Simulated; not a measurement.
Level of theory: DFT PBE, scalar-relativistic, plane waves, PAW. Settings: cutoff 420 eV, Γ-centred meshes spaced at most about 0.3 Å⁻¹, and about 0.25 Å⁻¹ or finer for metals (2π included), Gaussian smearing. Spin is collinear in cells that carry moments; the others ran without spin or lost their moments.

Temperature and zero-point effects are left out.

Two forms of YPtC4N4 were relaxed alike.

1. (no moments)

```xyz
10
Lattice="7.7497 0.0000 0.0000 0.0000 7.7497 0.0000 0.0000 0.0000 3.7342" Properties=species:S:1:pos:R:3 pbc="T T T"
Y     3.8749    3.8749    0.0000
Pt    0.0000    0.0000    0.0000
C     1.3959    6.3538    0.0000
C     6.3538    1.3959    0.0000
C     1.3959    1.3959    0.0000
C     6.3538    6.3538    0.0000
N     2.2240    5.5258    0.0000
N     5.5258    2.2240    0.0000
N     2.2240    2.2240    0.0000
N     5.5258    5.5258    0.0000
```

2. (parallel moments up to 0.3 μB)

```xyz
10
Lattice="6.2460 0.0000 0.0000 0.0000 6.2460 0.0000 0.0000 0.0000 6.2460" Properties=species:S:1:pos:R:3 pbc="T T T"
Y     3.1230    3.1230    3.1230
C     1.1480    1.1480    1.1480
C     1.1480    5.0980    5.0980
C     5.0980    1.1480    5.0980
C     5.0980    5.0980    1.1480
Pt    0.0000    0.0000    0.0000
N     1.8319    1.8319    1.8319
N     1.8319    4.4141    4.4141
N     4.4141    1.8319    4.4141
N     4.4141    4.4141    1.8319
```

Task: Which form is favoured at zero pressure, and by what margin per atom?

Result: Cell 1 is lower, by 136 meV/atom. Cell 1 has space group P4/mmm (No. 123), 22.4 Å³/atom and no gap on its mesh; cell 2 has space group P-43m (No. 215), 24.4 Å³/atom and no gap. The shortest distance is 1.17 Å (C–N) in cell 1 and 1.18 Å (C–N) in cell 2. Their magnetic states differ too. The denser one is the lower, and pressure would at first widen the difference. In cell 1, around Y lie 4 N at 2.33 Å; Pt has 4 C at 1.97 Å; C is surrounded by 1 N at 1.17 Å and 1 Pt at 1.97 Å; N is surrounded by 1 C at 1.17 Å and 1 Y at 2.33 Å. In cell 2, Y is surrounded by 4 N at 2.24 Å; C is surrounded by 1 N at 1.18 Å and 1 Pt at 1.99 Å; around Pt lie 4 C at 1.99 Å; N has 1 C at 1.18 Å and 1 Y at 2.24 Å. Both come from invented guesses.

Spin–orbit coupling, which can matter for Pt, is left out. The magnetic state reached may not be the lowest. Cells relaxed within their symmetry can be saddle points. Some structure types and database cells were kept out of the candidates from the start, so a known form may be missing.
